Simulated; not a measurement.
The calculation used DFT PBE, scalar-relativistic, plane waves, PAW. All cells share a 420 eV cutoff and Γ-centred k meshes spaced about 0.3 Å⁻¹ or finer (0.25 for metals, 2π included). No spin polarisation.

Temperature and zero-point effects are left out.

Two relaxed structures of Sn2HBr3:

1.

```yaml
crystal:
  lattice:
    - [4.69296, 0.00000, 0.00000]
    - [0.00000, 1.88202, 10.02887]
    - [0.00000, -1.88202, 10.02887]
  atoms:
    - { symbol: Sn, position: [0.00000, 0.14315, 0.14315] }
    - { symbol: Sn, position: [0.50000, 0.88158, 0.88158] }
    - { symbol: H, position: [0.00000, 0.69126, 0.69126] }
    - { symbol: Br, position: [0.50000, 0.27315, 0.27315] }
    - { symbol: Br, position: [0.00000, 0.42242, 0.42242] }
    - { symbol: Br, position: [0.50000, 0.58824, 0.58824] }
```

2.

```yaml
crystal:
  lattice:
    - [6.22831, 0.00000, 0.00000]
    - [0.00000, 4.16816, 0.00000]
    - [-2.51456, 0.00000, 8.29896]
  atoms:
    - { symbol: Sn, position: [0.96382, 0.50000, 0.45423] }
    - { symbol: Sn, position: [0.07249, 0.00000, 0.12078] }
    - { symbol: H, position: [0.07991, 0.50000, 0.27245] }
    - { symbol: Br, position: [0.92098, 0.50000, 0.88724] }
    - { symbol: Br, position: [0.67521, 0.00000, 0.20287] }
    - { symbol: Br, position: [0.28760, 0.00000, 0.56243] }
```

Problem. Which form is favoured at zero pressure, and by what margin per atom?

Solution. Cell 2 is lower, by 132 meV/atom. Cell 1 has space group Amm2 (No. 38), 29.5 Å³/atom and no gap on its mesh; cell 2 has space group Pm (No. 6), 35.9 Å³/atom and a gap of 1.98 eV. The shortest distance is 2.11 Å (Sn–H) in cell 1 and 1.92 Å (Sn–H) in cell 2. In cell 1, Sn on its first site has 2 H at 2.11 Å, 4 Br at 3.20 Å and 2 Br at 3.51 Å; H has 2 Sn at 2.11 Å and 2 Br at 3.13 Å; Br on its first site has 2 Sn at 2.88 Å; 3 more sites not described. In cell 2, Sn on its first site is surrounded by 1 H at 1.92 Å, 2 Br at 2.86 Å and 2 Br at 3.17 Å; H has 1 Sn at 1.92 Å, 2 Sn at 2.46 Å and 5 Br at 3.19–3.23 Å; Br on its first site is surrounded by 2 Sn at 2.87 Å and 1 H at 3.20 Å; 3 more sites not described. Both come from trial cells of a structure search, whose lowest cell (P1, 34.4 Å³/atom) lies 12 meV/atom below the lower of the two.

No dispersion correction is applied, so the spacing and binding between layers, chains or molecules are poorly described (Amm2, Pm), and this can change margins and order among such cells. Kohn–Sham gaps at this level usually fall short of measured ones. With hydrogen, zero-point motion can shift such differences by 10 meV/atom or more. Cell 2 has imaginary phonons (to 60i cm⁻¹), so it is a saddle point at this level. Other cells relaxed within their symmetry can be saddle points. Some types were kept out of the candidates beforehand, so the set may lack a known form.

Wall-clock times, where recorded: PBE cell relaxation (3 runs, 6 atoms), 56 s to 6.5 min each on 1 to 4 threads; PBE phonon run, 28 min on 3 threads. They ran on Intel Xeon at 2.5 GHz (Skylake/Cascade Lake). Launch command of the longest: `dft run input.yaml --threads 3 --pin off --max-ram 7680MiB --backend cpu --events-out ev --progress --plain --runs-dir out`. Each time covers all that its run computed. The hosts were shared, so the times are rough. The program was a development build.
